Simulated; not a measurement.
## Trial structures of ZnS: starts and ends

Method: DFT PBE, scalar-relativistic, plane waves, PAW. All cells share a 420 eV cutoff and Γ-centred k meshes spaced at most about 0.3 Å⁻¹ (about 0.25 or finer for metals, 2π included). No spin polarisation in the final relaxations.

Each guess was relaxed in cell and atoms at zero pressure, within the symmetry of its start. These are static total energies at zero pressure. Coordination counts S atoms around Zn (those within 1.25 times the shortest such distance or 1.15 times the sum of covalent radii; the shortest distance is added where it is long for a bond).

```csv
guess,made from,start group,V start (Å³/atom),end group,V end (Å³/atom),coordination at the end,gap on mesh (eV),E over the lowest end (meV/atom)
1,GdDy type,P-6m2,23.9,P-6m2,17.4,Zn 6 from 3.3 Å,0,1057
2,LiPb type,Pm-3m,19.8,Pm-3m (caesium chloride),16.3,Zn 8 from 2.8 Å,0,780
3,"4-connected net, two elements alternating",P6_422,14.3,P6_422,18.2,Zn 4,1.42,0
4,ZnFe type,P4/mmm,18.4,?,?,?,?,?
5,TiS type,P-6m2,15.5,P-6m2 (tungsten carbide),17.4,Zn 6,0,388
6,CsRb type,Cmmm,25.5,Cmmm,25.8,Zn 4,0,374
```

Guess 4 as it starts:

```
Zn S
1.0
     2.89148    0.00000    0.00000
     0.00000    2.89148    0.00000
     0.00000    0.00000    4.40292
Zn S
1 1
Direct
  0.50000 0.50000 0.50000
  0.00000 0.00000 0.00000
```

**Question.** Predict the end of this guess and its energy over the lowest end.

**Answer.** It ends in the tetragonally distorted caesium chloride type, space group P4/mmm (No. 123), with a = 3.309 Å, c = 2.985 Å, 16.3 Å³/atom and no gap. It lies 0.78 eV/atom over the lowest end, above guess 5 and within the noise of guess 2. Counting S atoms around Zn, this end has Zn 8 from 2.8 Å and the lowest (guess 3) has Zn 4.

```
Zn S
1.0
     3.30858    0.00000    0.00000
     0.00000    3.30858    0.00000
     0.00000    0.00000    2.98492
Zn S
1 1
Direct
  0.50000 0.50000 0.50000
  0.00000 0.00000 0.00000
```

Energies over the elements count from the elements' standard structures at the same level, with no fitted energy shifts.

**Question.** Is the lowest end bound against the elements?

**Answer.** Yes: its formation energy is −0.634 eV/atom. Whether it is stable depends on the other phases of the system, which aren't compared here.

The k mesh leaves some 4 meV/atom of noise in the energy of each metallic cell. Weakly bound directions are ill-defined at this level, which has no dispersion term (Cmmm, P-6m2 at 17.4 Å³/atom), and this can change margins and order among such cells. Kohn–Sham gaps at this level usually fall short of measured ones. A magnetic state wasn't ruled out in cells without spin, among them Pm-3m. The reference form of S is held partly by dispersion forces, which this level lacks. Cells relaxed within their symmetry can be saddle points. The part of the Crystallography Open Database at hand lists ZnS in space groups No. 156, 160, 186, 216; no cell shown has one of them. Some candidate types were left out of the draw beforehand, so a known form may be missing.

Cost: 6 of the runs behind this (PBE cell relaxation; inputs of 2 to 6 atoms) took 19 s to 3.7 min of wall time each (median 76 s), on one thread of Arm Neoverse V1 or Arm Neoverse V2. Launch command: `dft run input.yaml --threads 1 --pin off --max-ram 2560MiB --backend cpu --events-out ev --progress --plain --runs-dir out`. The hosts were shared with other jobs. The program was a development build.
